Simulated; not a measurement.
GaO5: competing structures

Theory: DFT PBE, scalar-relativistic, plane waves, PAW. All cells share a 420 eV cutoff and Γ-centred k meshes spaced at most about 0.3 Å⁻¹ (about 0.25 or finer for metals, 2π included). Spin is collinear in cells that carry moments; the others ran without spin or lost their moments.

The zero of energy is the elements' standard structures at the same level (O₂ as a molecule); no fitted shifts are applied.

Temperature and zero-point effects are left out. The comparison covers the computed candidates alone. For metals, differences of a few meV/atom aren't resolved. Weakly bound directions are ill-defined at this level, which has no dispersion term (I4/m, P6/mmm), and this can change margins and order among such cells. In P6/mmm an odd number of electrons in the primitive cell allows no gap without spin; a larger cell or a magnetic state could open one. A magnetic state wasn't ruled out in cells without spin, among them P6/mmm. The magnetic state reached may not be the lowest.

Invented guesses were relaxed alike, and ends that match in structure, energy and magnetic state were merged. ΔE counts from the first row. Coordination counts O atoms around Ga (those within 1.25 times the shortest such distance or 1.15 times the sum of covalent radii, 1.27 where that leaves under three). The ends were matched against large subsets of the Crystallography Open Database and the Materials Project, so a missing match doesn't prove that a structure is unreported.

```csv
#,reached from,type and space group,atoms,Å³/atom,coordination,ΔE (meV/atom),gap on mesh (eV),moments,in databases
1,BiF5 type (I4/m),I4/m (No. 87),6,12.2,Ga 6,0,0.00,"parallel, 1.3 μB",no match
2,random cell,P-43m (No. 215),6,11.5,Ga 4,66,0.00,"parallel, 0.2 μB",no match
3,ErZn5 type (P6/mmm),P6/mmm (No. 191),6,12.5,Ga 6,68,0.00,none,no match
```

The lowest: Space group I4/m (No. 87), tetragonal, a = 6.087 Å, c = 3.962 Å. Ga is surrounded by 6 O at 1.96–1.98 Å; O on a site of symmetry m has 1 Ga at 1.96 Å; O on a site of symmetry 4/m is surrounded by 2 Ga at 1.98 Å. Its energy over the elements is +0.74 eV/atom. The separate elements lie lower, so it is unstable against them. An observed structure of this formula, if there is one, may be missing.

```xyz
6
Lattice="-3.0434 3.0434 1.9812 3.0434 -3.0434 1.9812 3.0434 3.0434 -1.9812" Properties=species:S:1:pos:R:3 pbc="T T T"
Ga    0.0000    0.0000    0.0000
O     2.0897    1.3271    1.9812
O     0.0000    0.0000    1.9812
O     0.9537    1.7163    0.0000
O    -1.3271    2.0897    1.9812
O     4.3705    0.9537    0.0000
```

The second: Space group P-43m (No. 215), cubic, a = 4.103 Å. Around Ga lie 4 O at 1.88 Å; around O on a site of symmetry -43m lie 4 O at 1.68 Å; around O on a site of symmetry 3m lie 1 O at 1.68 Å and 1 Ga at 1.88 Å. Counting O atoms around Ga, the first has Ga 6 and the second has Ga 4. Cells relaxed within their symmetry can be saddle points. Some candidate types were left out of the draw beforehand, so a known form may be missing.
